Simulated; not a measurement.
Here is an unrelaxed guess for InGaN2.

```xyz
4
Lattice="1.7876 1.0321 5.8383 -1.7876 1.0321 5.8383 0.0000 -2.0641 5.8383" Properties=species:S:1:pos:R:3 pbc="T T T"
In    0.0000    0.0000    0.0000
Ga    0.0000    0.0000    8.7574
N     0.0000    0.0000    6.5680
N     0.0000    0.0000   15.3254
```

Computed with DFT PBE, scalar-relativistic, plane waves, PAW. Plane waves to 420 eV, a k mesh through Γ of 6×6×6 on the computed 4-atom cell and Gaussian smearing (0.10 eV); no spin polarisation.

Energies over the elements count from the elements' standard structures at the same level (N₂ as a molecule), with no fitted energy shifts.

Question: How far from equilibrium is it?

Answer: The pressure is -13.5 GPa (the mean over three directions, positive in compression), the largest force is 1.38 eV/Å, and the energy is +0.08 eV/atom against the elements. The shortest distance is 2.19 Å.

Question: How much does it gain on relaxing, and where does it end?

Answer: Relaxing gains about 0.17 eV/atom in 11 ionic steps and ends at −0.082 eV/atom on the finer mesh. The symmetry stays R3m (No. 160). The volume per atom shrinks by 14.0 %, from 16.2 to 13.9 Å³. The shortest distance goes from 2.19 Å (Ga–N and In–N) to 1.94 Å (Ga–N). Conventional cell: a = 3.392 Å, c = 16.730 Å. Around In lie 4 N at 2.13–2.19 Å; Ga is surrounded by 4 N at 1.94–2.05 Å; around N on its first site lie 1 Ga at 1.94 Å and 3 In at 2.13 Å; 1 more site not described.

The last run used a 12×12×12 mesh for its 4-atom cell and Gaussian smearing of 0.01 eV. The relaxation can't lower the symmetry of the start. A later test with randomly moved atoms came back to the same energy, though modes that don't fit the test's cell weren't probed. Another cell of InGaN2 relaxed alike, in P-4m2, lies 26 meV/atom lower, so this cell isn't the stable form at this level.

Wall-clock times with 4 atoms in the input, where recorded: PBE single point (2 runs), 4.9 to 20 s each; PBE cell relaxation (3 runs), 41 to 93 s each. They ran on one thread of Arm Neoverse V1. Launch command: `dft run input.yaml --threads 1 --pin off --max-ram 2560MiB --backend cpu --events-out ev --progress --plain --runs-dir out`. Each time covers all that its run computed. The hosts were shared, and the program was a development build.
